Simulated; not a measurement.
# Structure search for Ge3Te2O

Level of theory: DFT PBE, scalar-relativistic, plane waves, PAW. All cells share a 420 eV cutoff and Γ-centred k meshes spaced at most about 0.3 Å⁻¹ (about 0.25 or finer for metals, 2π included). No spin polarisation.

Energies over the elements count from the elements' standard structures at the same level (O₂ as a molecule), with no fitted energy shifts.

Temperature and zero-point effects are left out. The comparison covers the computed candidates alone. Weakly bound directions are ill-defined at this level, which has no dispersion term (P4/nmm, Imm2), and this can change margins and order among such cells. These runs have no spin–orbit coupling, which can matter for Te. Kohn–Sham gaps at this level usually fall short of measured ones. The missing spin–orbit coupling can work the other way here. The zero gap of R-3m, Imm2, Cmmm may come from the functional, which often closes small gaps. The reference form of Te is held partly by dispersion forces, which this level lacks.

Invented guesses were relaxed alike, and ends that match in structure were merged. ΔE counts from the first row. Coordination counts Ge or Te atoms around O (for each partner element, those within 1.25 times its shortest distance or 1.15 times the sum of covalent radii, where it is the nearest in units of that sum or under 1.3; the shortest distance is added where it exceeds 1.18 times the sum of covalent radii). The ends were matched against large subsets of the Crystallography Open Database and the Materials Project, so a missing match doesn't prove that a structure is unreported.

```tsv
#	reached from	type and space group	atoms	Å³/atom	coordination	ΔE (meV/atom)	gap on mesh (eV)	in databases
1	a cell proposed by chemical analogy	P4/nmm (No. 129)	12	26.6	O 4 from 2.2 Å	0	0.49	no match
2	NaCu3Te2 type (R-3m)	R-3m (No. 166)	6	29.1	O 2	45	0.00	no match
3	Er2CuSi3 type (Imm2)	Imm2 (No. 44)	6	24.6	O 3	82	0.00	no match
4	LaNi3Rh2 type (Cmmm)	Cmmm (No. 65)	6	26.5	O 2	99	0.00	no match
```

The lowest: Space group P4/nmm (No. 129), tetragonal, a = 4.142 Å, c = 18.588 Å. Around Ge on its first site lie 5 Te at 2.80–2.95 Å and 1 Te at 3.38 Å; Ge on its second site has 1 Te at 2.76 Å and 4 Te at 2.95 Å; around Ge on its third site lie 4 O at 2.22 Å; around Te on its first site lie 1 Ge at 2.76 Å, 4 Ge at 2.95 Å and 1 Ge at 3.38 Å; O is surrounded by 4 Ge at 2.22 Å and 4 O at 2.93 Å; 1 more site not described. Its energy over the elements is −0.290 eV/atom. Whether it is stable depends on the other phases of the system, which aren't compared here. An observed structure of this formula, if there is one, may be missing.

```
Ge Te O
1.0
     4.14212    0.00000    0.00000
     0.00000    4.14212    0.00000
     0.00000    0.00000   18.58805
Ge Te O
6 4 2
Direct
  0.00000 0.50000 0.60020
  0.00000 0.50000 0.26991
  0.00000 0.50000 0.95699
  0.50000 0.00000 0.04301
  0.50000 0.00000 0.39980
  0.50000 0.00000 0.73009
  0.00000 0.50000 0.41835
  0.00000 0.50000 0.75092
  0.50000 0.00000 0.58165
  0.50000 0.00000 0.24908
  0.50000 0.50000 0.00000
  0.00000 0.00000 0.00000
```

The second: Space group R-3m (No. 166), trigonal, a = 4.515 Å, c = 29.645 Å. Around Ge on a site of symmetry -3m lie 6 Te at 3.08 Å; around Ge on a site of symmetry 3m lie 1 O at 1.82 Å and 3 Te at 3.00 Å; Te is surrounded by 6 Ge at 3.00–3.08 Å; O is surrounded by 2 Ge at 1.82 Å. Counting Ge or Te atoms around O, the first has O 4 from 2.2 Å and the second has O 2. Cells relaxed within their symmetry can be saddle points. Some structure types and database cells were kept out of the candidates from the start, so a known form may be missing.
